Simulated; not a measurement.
# Relaxation of CuS, part 2 of 2

Aim: in CuS, a structure type of another compound, with these elements put in, relax cell and atoms, then read levels, charges and fields where it ends.

DFT, PBE, spin-orbit coupling, plane waves, PAW. Relaxing cell and atoms.

## 3. More of the same log

Output, continued:

```text
SCF iter   7: F=—  HF=-15055.940567 eV  |F-HF|=—  |Δ(HF+E_count)|=   1.84e-6  Δρ=1.91e-5  dr2=4.45e-7  dr2_m=1.11e-8  ethr=8.00e-10  |M|=1.59e-4 ∫|m|=1.68e-4 μB  |m|>n=0.0e0 m-floor=0.0e0 τ_xc=8.2e-11 mc-row=0.0e0  β_m=0.95  ⟨swp⟩=10.2  Hψ=10752  notcnv=0
SCF iter   8: F=-15055.940567 eV  HF=-15055.940567 eV  |F-HF|=2.95e-8  |Δ(HF+E_count)|=   4.62e-7  Δρ=1.04e-5  dr2=8.79e-8  dr2_m=1.75e-10  ethr=8.00e-10  |M|=2.38e-5 ∫|m|=2.91e-5 μB  |m|>n=0.0e0 m-floor=0.0e0 τ_xc=3.9e-13 mc-row=0.0e0  ⟨swp⟩=9.0  Hψ=9794  notcnv=0
the starting moments were not kept: the SCF closed with an absolute magnetisation of 2.9e-5 μB, where they sum to 2 μB in size (2 sites). That is at most 0.1 of that sum. Measured as dr2_m measures the in/out step, that magnetisation stands 2.8e-10 eV from none, at or under the dr2_threshold of 4.0e-7 eV: it is no larger than a step whose dr2_m would equal this threshold.
SCF 2 converged in 8 iterations: F = -15055.940567 eV  dr2 = 8.79e-8
relax step   2: F+E_penalty+E_count = -15055.94056749 eV  Δ(F+E_penalty+E_count) = -6.818e-2 eV  max|allowed force component| = 2.510e-1 eV/Å  Δτ_max = 0.0162 Å  P = -2.433 GPa  Ω = 73.809 Å³  energy of the carried Pulay correction = +6.376e-4 eV  (8 SCF iters, dr2 threshold 4.00e-7 eV, accepted)
Crystal: 4 atoms, lattice volume = 70.556 Å³
Basis set: ecut = 420 eV, 1353 PW (Γ), exchange–correlation on 54×54×90 points (8 copies of the dense FFT grid, shifted against one another)
Projection manifold: j_resolved (fully-relativistic pseudo-atomic orbitals)
iter 1 solved again at ethr=2.31e-4 eV; its pass at ethr=3.10e-3 eV (dr2=1.16e-1 eV) is discarded
SCF iter   1: F=—  HF=-15055.970123 eV  |F-HF|=—  |Δ(HF+E_count)|=         —  Δρ=2.15e-2  dr2=1.18e-1  dr2_m=7.51e-2  ethr=2.31e-4  |M|=1.07e-2 ∫|m|=1.97e-2 μB  |m|>n=0.0e0 m-floor=0.0e0 τ_xc=1.9e-8 mc-row=0.0e0  β_m=0.30  ⟨swp⟩=2.2  Hψ=6257  notcnv=0
preconditioner: auto → Kerker (q_TF=auto, 2.576 Å⁻¹)  [metal: Δε(μ)=0.013 eV  Ē_g=8.928 eV  σ=0.100 eV  W_gap=0.03  n_scr=22 (ndim 8)  ℏωp=25.8 eV  f_vac=0.047  D(μ)=3.63/eV (n_scr^D=34)]
spin=Noncollinear: Kerker preconditioning applied to the charge; magnetization (m_x, m_y, m_z) channels mix plain (no charge-response kernel on spin).
SCF iter   2: F=—  HF=-15055.970895 eV  |F-HF|=—  |Δ(HF+E_count)|=   7.72e-4  Δρ=1.51e-2  dr2=8.07e-3  dr2_m=3.70e-2  ethr=2.31e-4  |M|=8.39e-3 ∫|m|=1.53e-2 μB  |m|>n=0.0e0 m-floor=0.0e0 τ_xc=1.6e-6 mc-row=0.0e0  β_m=0.37  ⟨swp⟩=2.0  Hψ=2212  notcnv=0
SCF iter   3: F=—  HF=-15055.978260 eV  |F-HF|=—  |Δ(HF+E_count)|=   7.37e-3  Δρ=9.34e-3  dr2=8.46e-3  dr2_m=1.41e-2  ethr=1.61e-5  |M|=6.51e-3 ∫|m|=1.13e-2 μB  |m|>n=0.0e0 m-floor=0.0e0 τ_xc=1.6e-6 mc-row=0.0e0  β_m=0.55  ⟨swp⟩=2.0  Hψ=2658  notcnv=0
SCF iter   4: F=—  HF=-15055.983249 eV  |F-HF|=—  |Δ(HF+E_count)|=   4.99e-3  Δρ=1.54e-3  dr2=1.00e-3  dr2_m=1.26e-5  ethr=1.61e-5  |M|=2.50e-3 ∫|m|=3.51e-3 μB  |m|>n=0.0e0 m-floor=0.0e0 τ_xc=1.3e-7 mc-row=0.0e0  β_m=0.77  ⟨swp⟩=2.2  Hψ=2326  notcnv=0
SCF iter   5: F=—  HF=-15055.983311 eV  |F-HF|=—  |Δ(HF+E_count)|=   6.16e-5  Δρ=2.32e-4  dr2=3.98e-5  dr2_m=7.43e-7  ethr=2.00e-6  |M|=8.37e-4 ∫|m|=9.75e-4 μB  |m|>n=0.0e0 m-floor=0.0e0 τ_xc=1.0e-8 mc-row=0.0e0  β_m=0.79  ⟨swp⟩=2.8  Hψ=2541  notcnv=0
SCF iter   6: F=—  HF=-15055.983314 eV  |F-HF|=—  |Δ(HF+E_count)|=   3.27e-6  Δρ=1.17e-4  dr2=7.69e-6  dr2_m=1.21e-7  ethr=7.96e-8  |M|=5.18e-4 ∫|m|=5.81e-4 μB  |m|>n=0.0e0 m-floor=0.0e0 τ_xc=1.7e-9 mc-row=0.0e0  β_m=0.89  ⟨swp⟩=2.0  Hψ=2042  notcnv=0
SCF iter   7: F=—  HF=-15055.983317 eV  |F-HF|=—  |Δ(HF+E_count)|=   3.18e-6  Δρ=2.76e-5  dr2=8.85e-7  dr2_m=2.36e-8  ethr=1.54e-8  |M|=2.27e-4 ∫|m|=2.50e-4 μB  |m|>n=0.0e0 m-floor=0.0e0 τ_xc=2.6e-10 mc-row=0.0e0  β_m=0.91  ⟨swp⟩=2.4  Hψ=2212  notcnv=0
iter 8 did not close the SCF: its close was put off for a magnetic moment that had not settled (scf_convergence_deferred on its scf_iter line)
SCF iter   8: F=-15055.983318 eV  HF=-15055.983318 eV  |F-HF|=5.30e-8  |Δ(HF+E_count)|=   5.40e-7  Δρ=1.69e-5  dr2=2.09e-7  dr2_m=1.04e-9  ethr=8.00e-10  |M|=4.90e-5 ∫|m|=5.65e-5 μB  |m|>n=0.0e0 m-floor=0.0e0 τ_xc=9.4e-13 mc-row=0.0e0  β_m=0.96  ⟨swp⟩=12.1  Hψ=11367  notcnv=0
iter 9 did not close the SCF: its close was put off until two iterations running show no level that it waits for move by more than its bar (scf_convergence_deferred on its scf_iter line)
SCF iter   9: F=-15055.983318 eV  HF=-15055.983318 eV  |F-HF|=9.75e-9  |Δ(HF+E_count)|=   1.16e-7  Δρ=2.61e-6  dr2=7.43e-9  dr2_m=2.31e-11  ethr=4.17e-10  |M|=4.70e-6 ∫|m|=8.67e-6 μB  |m|>n=0.0e0 m-floor=0.0e0 τ_xc=1.8e-13 mc-row=0.0e0  β_m=0.98  ⟨swp⟩=6.2  Hψ=9496  notcnv=0
SCF iter  10: F=-15055.983318 eV  HF=-15055.983318 eV  |F-HF|=8.19e-10  |Δ(HF+E_count)|=   1.15e-8  Δρ=8.71e-7  dr2=7.64e-10  dr2_m=1.93e-11  ethr=1.49e-11  |M|=6.82e-6 ∫|m|=7.54e-6 μB  |m|>n=0.0e0 m-floor=0.0e0 τ_xc=6.2e-14 mc-row=0.0e0  ⟨swp⟩=5.2  Hψ=8471  notcnv=0
the starting moments were not kept: the SCF closed with an absolute magnetisation of 7.5e-6 μB, where they sum to 2 μB in size (2 sites). That is at most 0.1 of that sum. Measured as dr2_m measures the in/out step, that magnetisation stands 2.2e-11 eV from none, at or under the dr2_threshold of 4.0e-7 eV: it is no larger than a step whose dr2_m would equal this threshold.
SCF 3 converged in 10 iterations: F = -15055.983318 eV  dr2 = 7.64e-10
relax step   3: F+E_penalty+E_count = -15055.98331773 eV  Δ(F+E_penalty+E_count) = -4.275e-2 eV  max|allowed force component| = 1.546e-2 eV/Å  Δτ_max = 0.0445 Å  P = +0.712 GPa  Ω = 70.556 Å³  energy of the carried Pulay correction = +1.535e-3 eV  (10 SCF iters, dr2 threshold 4.00e-7 eV, accepted)
[... 17 lines left out ...]
relax step   4: F+E_penalty+E_count = -15055.98449603 eV  Δ(F+E_penalty+E_count) = -1.178e-3 eV  max|allowed force component| = 2.562e-3 eV/Å  Δτ_max = 0.0029 Å  P = -0.070 GPa  Ω = 71.195 Å³  energy of the carried Pulay correction = +1.356e-3 eV  (8 SCF iters, dr2 threshold 4.00e-7 eV, accepted)
[... 14 lines left out ...]
relax step   5: F+E_penalty+E_count = -15055.98453480 eV  Δ(F+E_penalty+E_count) = -3.877e-5 eV  max|allowed force component| = 2.275e-4 eV/Å  Δτ_max = 0.0008 Å  P = -0.001 GPa  Ω = 71.143 Å³  energy of the carried Pulay correction = +1.371e-3 eV  (6 SCF iters, dr2 threshold 2.79e-8 eV, accepted)
Basis set: ecut = 420 eV, 1353 PW (Γ), exchange–correlation on 50×50×90 points (8 copies of the dense FFT grid, shifted against one another)
Projection manifold: j_resolved (fully-relativistic pseudo-atomic orbitals)
Initial wavefunctions: pseudopotential atomic-orbital guess (no wavefunctions were taken with the density)
iter 1 solved again at ethr=1.64e-6 eV; its pass at ethr=3.10e-3 eV (dr2=8.21e-4 eV) is discarded
SCF iter   1: F=—  HF=-15055.982856 eV  |F-HF|=—  |Δ(HF+E_count)|=         —  Δρ=1.38e-4  dr2=1.60e-6  dr2_m=1.46e-11  ethr=1.64e-6  |M|=4.60e-6 ∫|m|=5.70e-6 μB  |m|>n=0.0e0 m-floor=0.0e0 τ_xc=3.3e-13 mc-row=0.0e0  β_m=0.30  ⟨swp⟩=2.9  Hψ=10326  notcnv=0
eigensolver tolerance schedule: the retry pair's looser diagonalisation over-reported the residual by 510.88 of it (diagonalisation noise at 0.37 of the residual, at the tolerance the schedule requests for it); recorded, not acted on — ethr = c·dr2/N_el stays at c = 1.0e-1
preconditioner: auto → Kerker (q_TF=auto, 2.573 Å⁻¹)  [metal: Δε(μ)=0.038 eV  Ē_g=8.960 eV  σ=0.100 eV  W_gap=0.10  n_scr=22 (ndim 8)  ℏωp=25.7 eV  f_vac=0.052  D(μ)=3.62/eV (n_scr^D=34)]
spin=Noncollinear: Kerker preconditioning applied to the charge; magnetization (m_x, m_y, m_z) channels mix plain (no charge-response kernel on spin).
SCF iter   2: F=—  HF=-15055.982910 eV  |F-HF|=—  |Δ(HF+E_count)|=   5.40e-5  Δρ=1.49e-4  dr2=7.87e-6  dr2_m=1.15e-11  ethr=3.21e-9  |M|=2.83e-6 ∫|m|=3.60e-6 μB  |m|>n=0.0e0 m-floor=0.0e0 τ_xc=3.3e-13 mc-row=0.0e0  β_m=0.49  ⟨swp⟩=2.1  Hψ=2765  notcnv=0
SCF iter   3: F=—  HF=-15055.982946 eV  |F-HF|=—  |Δ(HF+E_count)|=   3.66e-5  Δρ=6.33e-5  dr2=8.61e-7  dr2_m=5.10e-12  ethr=3.21e-9  |M|=2.02e-6 ∫|m|=2.52e-6 μB  |m|>n=0.0e0 m-floor=0.0e0 τ_xc=1.5e-13 mc-row=0.0e0  β_m=0.67  ⟨swp⟩=2.0  Hψ=2239  notcnv=0
SCF iter   4: F=—  HF=-15055.982960 eV  |F-HF|=—  |Δ(HF+E_count)|=   1.33e-5  Δρ=1.46e-5  dr2=6.64e-8  dr2_m=2.66e-13  ethr=1.72e-9  |M|=5.01e-7 ∫|m|=6.80e-7 μB  |m|>n=0.0e0 m-floor=0.0e0 τ_xc=3.6e-14 mc-row=0.0e0  β_m=0.83  ⟨swp⟩=2.0  Hψ=2236  notcnv=0
SCF iter   5: F=—  HF=-15055.982960 eV  |F-HF|=—  |Δ(HF+E_count)|=   1.28e-7  Δρ=3.88e-6  dr2=5.03e-9  dr2_m=1.49e-13  ethr=1.33e-10  |M|=4.20e-7 ∫|m|=4.78e-7 μB  |m|>n=0.0e0 m-floor=0.0e0 τ_xc=1.2e-14 mc-row=0.0e0  β_m=0.92  ⟨swp⟩=2.0  Hψ=2242  notcnv=0
SCF iter   6: F=-15055.982960 eV  HF=-15055.982960 eV  |F-HF|=1.18e-10  |Δ(HF+E_count)|=   5.72e-9  Δρ=3.79e-7  dr2=1.13e-10  dr2_m=1.89e-14  ethr=1.00e-12  |M|=1.82e-7 ∫|m|=1.97e-7 μB  |m|>n=0.0e0 m-floor=0.0e0 τ_xc=6.6e-17 mc-row=0.0e0  ⟨swp⟩=5.2  Hψ=7959  notcnv=0
the starting moments were not kept: the SCF closed with an absolute magnetisation of 1.9e-7 μB, where they sum to 2 μB in size (2 sites). That is at most 0.1 of that sum. Measured as dr2_m measures the in/out step, that magnetisation stands 1.7e-14 eV from none, at or under the dr2_threshold of 2.0e-10 eV: it is no larger than a step whose dr2_m would equal this threshold.
SCF 6 converged in 6 iterations: F = -15055.982960 eV  dr2 = 1.13e-10
relax step   6: F+E_penalty+E_count = -15055.98295990 eV  Δ(F+E_penalty+E_count) = +1.575e-3 eV  max|allowed force component| = 2.456e-5 eV/Å  Δτ_max = 0.0000 Å  P = +0.010 GPa  Ω = 71.143 Å³  stress off target by 1.12e-2 GPa  SCF on the basis re-selected at this cell (its energy is not comparable with the rows above)  (6 SCF iters)
basis re-selected at this cell: Δ(F+E_penalty+E_count) = +1.575e-3 eV, ΔP = +0.010 GPa vs the last step (what re-selecting the basis moved, of the pressure what is left beyond the Pulay correction that the steps carried, after the strain that the cell walked since its last selection, with what the two solves' SCF thresholds leave and, on support functions, any second-order correction that the steps lacked; it is no measure of the basis error at this ecutwfc). The dense FFT grid was sized anew with the basis: this SCF ran on 25×25×45 points, the steps before it on 27×27×45, so part of this shift can come from that change (see relax.cell in the input reference). This SCF's stress stands 1.12e-2 GPa from its target on what of the cell is left free (relax.cell.stress_tol is 5.00e-2 GPa) and its largest allowed force component is 2.46e-5 eV/Å (relax.f_tol is 1.00e-2 eV/Å): within both
SCF converged after 6 iterations
Magnetization: |M| = 0.0000 μB,  M = (+0.0000, -0.0000, +0.0000) μB
Absolute magnetization: 0.0000 μB (∫|m|, with the PAW one-centre terms)
  site 0: m = (+0.0000, -0.0000, +0.0000) μB, |m| = 0.0000 μB  (R = 0.93 Å)
  site 1: m = (-0.0000, +0.0000, +0.0000) μB, |m| = 0.0000 μB  (R = 0.93 Å)
  site 2: m = (-0.0000, +0.0000, +0.0000) μB, |m| = 0.0000 μB  (R = 0.93 Å)
  site 3: m = (+0.0000, -0.0000, +0.0000) μB, |m| = 0.0000 μB  (R = 0.93 Å)
Free energy (F): -15055.982960 eV
Harris-Foulkes:  -15055.982960 eV  (|F-HF|=1.18e-10)
Internal energy: -15055.867329 eV  (E = F + TS)
E sigma→0 (E₀):  -15055.925144 eV
Entropy (-TS):   -0.115631 eV (-28.908 meV/atom)
Fermi energy:    7.986849 eV
--- Per-component energies (eV) ---
  E_band       = -1022.057556
  E_kinetic    = 809.545978
  E_local      = -11207.733399  (includes V_loc(G=0)·N_el)
  E_nonlocal   = 832.800763
  E_hartree    = 4926.411813
  E_xc         = -371.770871
  E_vxc        = -403.977667  (∫ρ·V_xc dr)
  E_paw        = -4522.720628  (= ΣΔE_a)
  E_vpaw       = -905.517997  (= ΣTr[D̂ρ^β])
  E_aug_tail   = 0.000557  (compensation charges beyond the density's cutoff)
  E_ewald      = -5522.401542
  E_smearing   = -0.115631  (= −TS)
  E_closure    = 0.000000  (closes the sum)
  Σ components = -15055.982960   (vs F -15055.982960, Δ=0.00e0)
--- Forces (eV/Å), atoms counted from 1 ---
  atom   1  Cu    -0.00000000    -0.00000000     0.00002385
  atom   2  Cu     0.00000000    -0.00000000     0.00002385
  atom   3  S     -0.00000000     0.00000000    -0.00002528
  atom   4  S     -0.00000000     0.00000000    -0.00002528
  max |Σ_I F_I| component: 2.86e-6 eV/Å
--- Stress (GPa, compression-positive) ---
        0.011185      -0.000000       0.000000
       -0.000000       0.011185       0.000000
        0.000000      -0.000000       0.006461
  P = ⅓ Tr σ = 0.0096 GPa (0.096 kbar)
--- Band table (eV; the first three rows and the last of 25) ---
  k-point 0: bands = ["-104.4323", "-104.4323", "-104.4323", "-104.4323", "-63.5605", "-63.5605", "-63.5602", "-63.5602", "-60.9670", "-60.9670", "-60.9669", "-60.9669", "-60.9615", "-60.9615", "-60.9609", "-60.9609", "-5.7115", "-5.7115", "-4.7310", "-4.7310", "2.4534", "2.4534", "3.8295", "3.8295", "3.9743", "3.9743", "4.0292", "4.0292", "4.1301", "4.1301", "4.2233", "4.2233", "5.4031", "5.4031", "5.4126", "5.4126", "5.4430", "5.4430", "5.6314", "5.6314", "5.7256", "5.7256", "8.1457", "8.1457", "8.1820", "8.1820", "9.0732", "9.0732", "9.2283", "9.2283", "9.2321", "9.2321", "11.3683", "11.3683", "12.7013", "12.7013", "15.0391", "15.0391", "15.3415", "15.3415"]
  k-point 1: bands = ["-104.4323", "-104.4323", "-104.4323", "-104.4323", "-63.5604", "-63.5604", "-63.5603", "-63.5603", "-60.9670", "-60.9670", "-60.9669", "-60.9669", "-60.9614", "-60.9614", "-60.9610", "-60.9610", "-5.5888", "-5.5888", "-4.9007", "-4.9007", "2.6960", "2.6960", "3.6612", "3.6612", "3.9901", "3.9901", "4.0458", "4.0458", "4.0994", "4.0994", "4.1832", "4.1832", "5.4378", "5.4378", "5.4414", "5.4414", "5.4919", "5.4919", "5.6032", "5.6032", "5.9838", "5.9838", "8.1572", "8.1572", "8.2943", "8.2943", "8.3200", "8.3200", "9.0584", "9.0584", "9.0604", "9.0604", "12.2557", "12.2557", "12.7760", "12.7760", "14.8986", "14.8986", "15.4207", "15.4207"]
  k-point 2: bands = ["-104.4323", "-104.4323", "-104.4323", "-104.4323", "-63.5603", "-63.5603", "-63.5603", "-63.5603", "-60.9670", "-60.9670", "-60.9670", "-60.9670", "-60.9612", "-60.9612", "-60.9612", "-60.9612", "-5.2676", "-5.2676", "-5.2676", "-5.2676", "3.2141", "3.2141", "3.2141", "3.2141", "4.0375", "4.0375", "4.0375", "4.0375", "4.1041", "4.1041", "4.1041", "4.1041", "5.4848", "5.4848", "5.4848", "5.4848", "5.5273", "5.5273", "5.5273", "5.5273", "6.8635", "6.8635", "6.8635", "6.8635", "8.6660", "8.6660", "8.6660", "8.6660", "8.6735", "8.6735", "8.6735", "8.6735", "12.8839", "12.8839", "12.8839", "12.8839", "15.5618", "15.5618", "15.5618", "15.5618"]
  k-point 24: bands = ["-104.4323", "-104.4323", "-104.4323", "-104.4323", "-63.5606", "-63.5606", "-63.5606", "-63.5606", "-60.9676", "-60.9676", "-60.9675", "-60.9675", "-60.9614", "-60.9614", "-60.9613", "-60.9613", "-4.4035", "-4.4035", "-4.3985", "-4.3985", "2.8689", "2.8689", "2.8816", "2.8816", "3.6708", "3.6708", "3.6922", "3.6922", "4.3800", "4.3800", "4.4042", "4.4042", "5.2875", "5.2875", "5.4768", "5.4768", "5.6376", "5.6376", "5.7204", "5.7204", "5.8470", "5.8470", "5.9827", "5.9827", "6.4656", "6.4656", "6.5359", "6.5359", "7.4103", "7.4103", "7.4474", "7.4474", "13.5022", "13.5022", "13.5189", "13.5189", "14.9772", "14.9772", "15.0076", "15.0076"]
--- Relaxed structure (5 steps of the walk, 5 accepted, 1 SCFs on fresh bases) ---
  F+E_penalty+E_count = -15055.98295990 eV   max|allowed force component| = 2.456e-5 eV/Å   (the final SCF, on the basis selected at the relaxed cell)
  cell:  # Å, volume = 71.1431 Å³
    - [1.822554647704532, 3.1567572493950453, -3.398218129634628e-18]
    - [-1.822554647704532, 3.1567572493950453, 3.398218129634627e-18]
    - [-1.1093440279625928e-17, -7.060970694627607e-34, 6.182738715756145]
  atoms:
    - { symbol: Cu, position: [0.3333333333333333, 0.3333333333333334, 0.010202290543060223] }
    - { symbol: Cu, position: [0.6666666666666667, 0.6666666666666667, 0.5102022905430603] }
    - { symbol: S, position: [0.3333333333333333, 0.3333333333333334, 0.3747977094569399] }
    - { symbol: S, position: [0.6666666666666667, 0.6666666666666667, 0.8747977094569398] }
--- Löwdin populations: 4 sites ---
  site symbol       q [e]
     0     Cu     18.2160
     1     Cu     18.2160
     2      S      6.5985
     3      S      6.5985
  spilling = 0.007420 (of n_electrons = 50.000000)
--- Bader charges: 4 sites ---
  site symbol  charge [e]  shift [e]  m_x [muB]  m_y [muB]  m_z [muB]
     0     Cu      0.6045     0.0006     0.0000     0.0000     0.0000
     1     Cu      0.6045     0.0006     0.0000     0.0000     0.0000
     2      S     -0.6045     0.0006     0.0000     0.0000     0.0000
     3      S     -0.6045     0.0006     0.0000     0.0000     0.0000
  estimated error of the sums over rays = 4.0e-4 e
```

Wall time 92 s (2 threads of Intel Xeon 6975P-C (Granite Rapids), shared host); peak memory 0.82 GiB.

Relaxation path:

```tsv
step	energy from step 1 (eV/cell)	largest force component (eV/Å)	pressure (GPa)	volume (Å³)
1	0.0000	0.2769	-4.40	76.21
2	-0.0682	0.2510	-2.43	73.81
3	-0.1109	0.0155	0.71	70.56
4	-0.1121	0.0026	-0.07	71.20
5	-0.1121	0.0002	0.00	71.14
6	-0.1106	0.0000	0.01	71.14
```

Step 1 is the start. Step 6 repeats the geometry before on a plane-wave basis chosen anew for that cell, so the energy can jump there without any move; the table keeps such jumps.

| input's cell | before | after | change |
| --- | --- | --- | --- |
| a (Å) | 3.778 | 3.645 | -3.5 % |
| b (Å) | 3.778 | 3.645 | -3.5 % |
| c (Å) | 6.166 | 6.183 | +0.3 % |
| volume (Å³/atom) | 19.05 | 17.79 | -6.6 % |

The largest move, 0.06 Å, apart from the change of the cell, is shared by several atoms, S4 among them.

## 4. States by energy

Counts of states in windows (eV from the Fermi level; Gaussian smearing of 0.1 eV), total and projected:

```tsv
from	to	total	Cu d	S p
-6.0	-5.0	1.93	0.28	1.31
-5.0	-4.0	4.42	1.62	2.44
-4.0	-3.0	5.66	3.21	2.35
-3.0	-2.0	9.53	9.10	0.22
-2.0	-1.0	4.29	2.97	1.05
-1.0	0.0	4.16	1.81	2.14
0.0	1.0	1.88	0.67	1.14
1.0	2.0	0.14	0.04	0.09
2.0	3.0	0.00	0.00	0.00
3.0	4.0	0.01	0.00	0.00
4.0	5.0	0.95	0.01	0.09
```

## 5. Charges

By element, from the tables in the log (a charge is positive for electrons lost): Löwdin charges also hold the electrons that the projection spills.

```tsv
element	atoms	Bader charge (e)	Bader volume (Å³)	Löwdin charge (e)
Cu	2	+0.60	13.3	+0.78
S	2	-0.60	22.2	-0.60
```

The Löwdin projection spills 0.7 % of the electrons and depends on the orbitals chosen; where it disagrees with Bader's partition, neither is an observable.

## 6. Real-space fields

Maps in the plane spanned by b and c at height 0.667 along a (axes of the input's cell), one cell: b runs left to right (11 points from zero), c bottom to top (19 points), 90° apart. These are the smooth PAW fields, not the true ones near the nuclei. The potential's zero is the program's own.

Valence density. Ten steps from '0' (0.03 e/Å³) to '9' (56.30 e/Å³), finer at the low end (step k begins (100^(k/10) - 1)/99 of the way up):
```
00001122221
00001220121
00000121121
00000122221
00000012110
00000011100
00000012210
00000146630
00000269951
00000259841
00100135421
00100001100
00000000000
00000000000
00000000000
00000000000
00000000000
00000000000
00000111111
```

Electrostatic energy of an electron. Ten even steps from '0' (-47.70 eV) to '9' (12.80 eV):
```
99999732248
99998524427
99999624337
99999742258
99999987789
99999988899
99999875579
99999720048
99999500017
99999610027
99999841258
98899987789
99999999999
99999999999
99999999999
99999999999
99999999999
99999999999
99899875689
```

Atoms within 0.2 Å of the plane, in fractions of b and c: Cu at (0.67, 0.51), S at (0.67, 0.87).

Scans along the contacts give these minima of the density:

```tsv
contact	length (Å)	minimum at (fraction)	density (e/Å³)
Cu1–S3	2.254	0.45	0.563
```

## 7. Summary of results

What follows sums up all 2 parts.

| quantity | value |
| --- | --- |
| moves | 4 |
| energy gained | 28.0 meV/atom |
| largest move | 0.06 Å (S) |
| space group (0.01 Å), before / after | P6_3mc / P6_3mc |
| cell | a = 3.645 Å, b = 3.645 Å, c = 6.183 Å, α = 90.00°, β = 90.00°, γ = 60.00° |
| volume | 17.79 Å³/atom (-6.6 %) |
| pressure at the end | 0.01 GPa |
| character | metal |
| density of states, mean within 0.25 eV of the Fermi level | 3.5 per eV per cell |
| Bader charges | Cu +0.60, S -0.60 e |
| moments | none |

What this shows: The volume shrank by 6.6 %, and the largest move of an atom is 0.06 Å apart from the change of the cell; the energy fell by 28.0 meV per atom. The run held to 6 symmetry operations, so a lower structure without them is not ruled out. It is a metal; within 0.25 eV of the Fermi level the density of states averages 3.5 per eV per cell, mostly S p (58 %) and Cu d (38 %). By Bader's partition Cu gives up most (+0.60 e) and S takes most (-0.60 e). No moment forms.
